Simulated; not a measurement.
## Structure optimisation: tungsten, simple cubic

These are results of DFT, RPBE, plane waves (420 eV) with PAW, scalar-relativistic, not measurements. The PAW files were generated under PBE, with cores re-solved for the functional.

k-point mesh 12×12×12, Fermi-Dirac smearing 0.1 eV, no spin polarisation. Cell and atoms relax.

Starting structure:

```
W
1.0
     2.57708    0.00000    0.00000
     0.00000    2.57708    0.00000
     0.00000    0.00000    2.57708
W
1
Cartesian
  0.0000 0.0000 0.0000
```

Q: What cell does the relaxation end in?

A: Pm-3m with a = 2.650 Å; 18.61 Å³ per atom against 17.12 at the start (8.7 %).

Q: How much energy does the relaxation gain?

A: 90.7 meV per atom.

Path of the relaxation (the plane waves are chosen anew near the end, which can shift the energy a little):

```csv
step,E − E(final) (meV/atom),V (Å³/atom),P (GPa),max force (eV/Å)
0,90.73,17.115,20.93,0.000
1,41.59,19.742,-10.88,0.000
2,1.44,18.757,-1.61,0.000
3,0.63,18.596,0.17,0.000
4,0.63,18.611,0.00,0.000
5,0.00,18.611,-0.02,0.000
```

The RPBE relaxation behind this needed 1.9 s on 2 threads (processor not recorded). The program was a development build.
